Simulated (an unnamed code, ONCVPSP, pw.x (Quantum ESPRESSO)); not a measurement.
**thorium: one change to the ONCV potential, in the atom and in the fcc crystal**

Th, optimised norm-conserving Vanderbilt (ONCV), made with ONCVPSP 4.0.1.1 (patched build) (PBE, scalar-relativistic). Core [Xe] 4f14 5d10, reference 6s2 6p6 6d2 7s2. Waves: 6s+7s: rc 2.90 bohr, ncon 4, nbas 7, qcut 5.5 1/bohr, 2 projectors; 6p: rc 2.60 bohr, ncon 4, nbas 7, qcut 4.2 1/bohr, 2 projectors, debl 2.8 Ha; 6d: rc 3.45 bohr, ncon 4, nbas 9, qcut 4.9 1/bohr, 2 projectors, debl 0.7 Ha; f scattering state at 0.27 Ha: rc 3.70 bohr, ncon 5, nbas 9, qcut 3.4 1/bohr, 2 projectors, debl 3.8 Ha. Local part: polynomial inside 2.10 bohr (lpopt 5, dvloc0 0 Ha). Core correction: Teter function, fcfact 5.25, rcfact 1.55.

In the f channel the program set the typed energies aside and used -0.140, 3.660 Ha.

Change: local potential polynomial inside 2.10 bohr (lpopt 5, dvloc0 3.5 Ha).

Cutoffs, loose and tight: the cutoffs (Ha) at which the residual kinetic energy of the hardest occupied pseudo-wave falls to 1 and 0.1 mHa per electron. They do not see the model core or the augmentation charge, which bear on the density cutoff. Test errors are all-electron minus pseudo excitation energies from the reference, over the configurations 6s2 6p6 6d2 7s1; 6s2 6p6 6d2 7s0; 6s2 6p6 6d1 7s0; 6s2 6p6 6d0 7s0; variants that change the core or the reference have their own tests.

Crystal test: fcc Th in pw.x 7.5, no spin, 11³ k-points, Fermi–Dirac smearing 0.01 Ry, cutoffs set for each file from its atomic test. The reference is all-electron LAPW (unnamed code) with the same functional, mesh and smearing; V0 and B0 come from Birch–Murnaghan fits to the pressures at five volumes. Errors are pseudo minus all-electron; Δ is the rms difference of the E(V) curves that follow from these fits, minima aligned, over ±6 % about the mean V0. Mesh and smearing are coarse, so the numbers serve the comparison and aren't converged zero-temperature values; the lattice is a test structure that the element need not adopt.

All-electron: a0 = 5.052 Å (V0 = 32.24 Å³/atom), B0 = 53.1 GPa.

Does the change bring the crystal closer to the all-electron result?

The mean pressure error goes from +12.26 to +15.12 GPa, so the change moves the solid further from the all-electron pressures. Neither pressure curve crosses zero within the volumes sampled, so no fits are given.

```csv
quantity,base,changed
outcome (atom),"generated, projector energies reset by the program","generated, projector energies reset by the program"
"cutoff, loose (atom)",8.2 Ha,8.2 Ha
"cutoff, tight (atom)",10 Ha,10 Ha
bound ghosts (atom),none,none
largest test error (meV) (atom),-56 over the solved tests; 1 of 4 tests not solved or not reliable,-56 over the solved tests; 1 of 4 tests not solved or not reliable
cutoffs in pw.x (Ry),50/200,50/200
mean pressure error (GPa),+12.26,+15.12
```

Base: The largest radius (3.70 bohr) exceeds half the bond length (3.40 bohr), so the spheres overlap, which is one possible source of error among others. This is a poor potential for the solid. Atomic configuration tests: 1 of 4 tests not solved or not reliable. The cutoffs count occupied waves only; projector 2 of the f channel, the hardest unoccupied one, needs 29 Ha at the loose tolerance. Changed file: The largest radius (3.70 bohr) exceeds half the bond length (3.40 bohr), so the spheres overlap, which is one possible source of error among others. This is a poor potential for the solid. Atomic configuration tests: 1 of 4 tests not solved or not reliable. The cutoffs count occupied waves only; projector 2 of the f channel, the hardest unoccupied one, needs 29 Ha at the loose tolerance.

Cost: of two of the runs behind this (ONCVPSP), the shorter took 6.7 s of wall time and the longer 6.8 s, on one thread of Arm Neoverse V1. Launch command: `oncvpsp.x < Th.dat > Th.out`. The machines were shared with other jobs.
